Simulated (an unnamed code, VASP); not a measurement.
Given: the input of a run of VASP 6.6.1 on SnS.

Contents of INCAR:

```
SYSTEM = SnS
  PREC = Accurate
  ENCUT = 520
  EDIFF = 1E-7
  ISMEAR = -1
  SIGMA = 0.05
  LREAL = .False.
  LASPH = .True.
  NELM = 100
  ALGO = Normal
  ISIF = 2
  LWAVE = .False.
  LCHARG = .False.
  GGA = PE
```

Contents of KPOINTS:

```
Automatic mesh
0
Gamma
  7 7 7
  0 0 0
```

POSCAR

```
SnS
1.0
    3.6631762100      0.0000000000      0.0000000000
    0.0000000000      3.6631762100      0.0000000000
    0.0000000000      0.0000000000      3.6631762100
Sn S
1 1
Direct
    0.0000000000      0.0000000000      0.0000000000
    0.5000000000      0.5000000000      0.5000000000
```

File KPOINTS_OPT:

```
path GXMGRX,MR
15
line-mode
reciprocal
 0.0000000000  0.0000000000  0.0000000000  G
 0.0000000000  0.5000000000  0.0000000000  X

 0.0000000000  0.5000000000  0.0000000000  X
 0.5000000000  0.5000000000  0.0000000000  M

 0.5000000000  0.5000000000  0.0000000000  M
 0.0000000000  0.0000000000  0.0000000000  G

 0.0000000000  0.0000000000  0.0000000000  G
 0.5000000000  0.5000000000  0.5000000000  R

 0.5000000000  0.5000000000  0.5000000000  R
 0.0000000000  0.5000000000  0.0000000000  X

 0.5000000000  0.5000000000  0.0000000000  M
 0.5000000000  0.5000000000  0.5000000000  R
```

Potentials or basis: VASP PAW PBE potentials, release 64 (Sn_d, S).

Command:

```sh
$ cat potpaw_PBE.64/Sn_d/POTCAR potpaw_PBE.64/S/POTCAR > POTCAR
$ mpirun -np 1 vasp_std > vasp.out
```

**Question.** Set up the same calculation for the unnamed code. Potentials there: unnamed-code PAW.

**Answer.** As run (the cutoff follows the program's own potentials):

The input input.yaml:

```yaml
crystal:
  lattice:
    - [3.66317621, 0.0, 0.0]
    - [0.0, 3.66317621, 0.0]
    - [0.0, 0.0, 3.66317621]
  atoms:
    - { symbol: Sn, position: [0.0, 0.0, 0.0] }
    - { symbol: S, position: [0.5, 0.5, 0.5] }
hamiltonian:
  xc: pbe
  pseudopotentials: { kind: paw }
kpoints:
  mp_grid: { grid: [7, 7, 7] }
  band_path:
    path:
      - [[0.0, 0.0, 0.0], [0.0, 0.5, 0.0], [0.5, 0.5, 0.0], [0.0, 0.0, 0.0], [0.5, 0.5, 0.5], [0.0, 0.5, 0.0]]
      - [[0.5, 0.5, 0.0], [0.5, 0.5, 0.5]]
    npoints: 14
scf:
  occupations: { method: fermi_dirac, width: 0.05 }
  n_extra_bands: 6
output:
  forces: true
  stress: true
  eigenvalues: true
  fatbands: false
```

Potentials or basis: unnamed-code PAW.

Run with:

```console
$ dft run input.yaml --threads 2 --pin off --max-ram 5632MiB --backend cpu --events-out ev --progress --plain --runs-dir out
```

Both were run:

|  | VASP | unnamed code | unnamed code less VASP |
| --- | --- | --- | --- |
| gap on the k mesh at the Fermi level (eV) | none | none | - |
| pressure (GPa) | -4.6 | -4.6 | +0.06 |

A gap of «none» marks a metal or a gap that the smearing closes.

Caveats: spin-orbit coupling is left out, which moves the levels of the heavy elements.

Time and hardware:

- unnamed code: 1.6 s of wall time on 2 threads of an Arm Neoverse V1, started by `dft run input.yaml --threads 2 --pin off --max-ram 5632MiB --backend cpu --events-out ev --progress --plain --runs-dir out`.

Each run was timed once on a shared host, so it is rough. A run may also have computed things that aren't shown. The unnamed code was a development build. These times show the scale of the cost.
